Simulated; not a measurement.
All numbers below come from DFT PBE, scalar-relativistic, plane waves, PAW. Each cell gets a short relaxation within its symmetry: 420 eV, a coarse mesh through Γ, smearing of 0.2 eV, at most 16 steps to 0.08 eV/Å and 0.8 GPa. No spin polarisation. Energies are free energies per atom, good to about 0.1 eV/atom between metallic cells, end volumes are rough, and groups of ends are read at 0.1 Å.

Two trial cells of Zr2Si4GePd, not yet relaxed:

A.

```
Zr Si Ge Pd
1.0
     3.85000    0.00000    0.00000
     0.00000    3.85000    0.00000
     0.00000    0.00000   16.50000
Zr Si Ge Pd
4 8 2 2
Direct
  0.50000 0.00000 0.14300
  0.00000 0.50000 0.85700
  0.50000 0.50000 0.64300
  0.00000 0.00000 0.35700
  0.50000 0.50000 0.00000
  0.00000 0.00000 0.00000
  0.00000 0.50000 0.20700
  0.50000 0.00000 0.79300
  0.50000 0.00000 0.50000
  0.00000 0.50000 0.50000
  0.50000 0.50000 0.29300
  0.00000 0.00000 0.70700
  0.50000 0.50000 0.43300
  0.00000 0.00000 0.56700
  0.50000 0.00000 0.93300
  0.00000 0.50000 0.06700
```

B.

```
Zr Si Ge Pd
1.0
     4.27035    0.00000    0.00000
    -2.13517    3.69823    0.00000
     0.00000    0.00000    8.46264
Zr Si Ge Pd
2 4 1 1
Direct
  0.00000 0.00000 0.27460
  0.00000 0.00000 0.72540
  0.33333 0.66667 0.35413
  0.33333 0.66667 0.64587
  0.66667 0.33333 0.64587
  0.66667 0.33333 0.35413
  0.00000 0.00000 0.50000
  0.00000 0.00000 0.00000
```

**Question.** Compare their energies before and after the relaxation.

**Answer.** As given, A is lower by 1.94 eV/atom. Relaxed, A is lower by 0.64 eV/atom, so the order holds. A goes from Pmmn at 15.3 Å³/atom to Pmmn at 17.2 Å³/atom and gains 0.51 eV/atom. B goes from P6/mmm at 16.7 Å³/atom to P6/mmm at 21.5 Å³/atom and gains 1.80 eV/atom. The closest pair in A goes from Si–Ge and Si–Pd at 2.22 Å to Si–Si at 2.35 Å. The closest pair in B goes from Zr–Ge at 1.91 Å to Si–Si at 2.54 Å. At the end: counting Pd, Si or Zr atoms around Ge (for each partner element, those within 1.25 times its shortest distance or 1.15 times the sum of covalent radii, where it is the nearest in units of that sum or under 1.3; a plus sign parts groups by distance over the sum of covalent radii), A has Ge 7 and B has Ge 2+12. A holds Si–Si chains (shortest 2.35 Å); B holds Si–Si nets (shortest 2.54 Å).

Cost: of two of the runs behind this (PBE cell relaxation; inputs of 8 to 16 atoms), the shorter needed 39 s of wall time and the longer 3.2 min, on one thread of Intel Xeon Platinum 8488C (Sapphire Rapids). Launch command: `dft run input.yaml --threads 1 --pin off --max-ram 2560MiB --backend cpu --events-out ev --progress --plain --runs-dir out`. The hosts were shared, and the program was a development build.
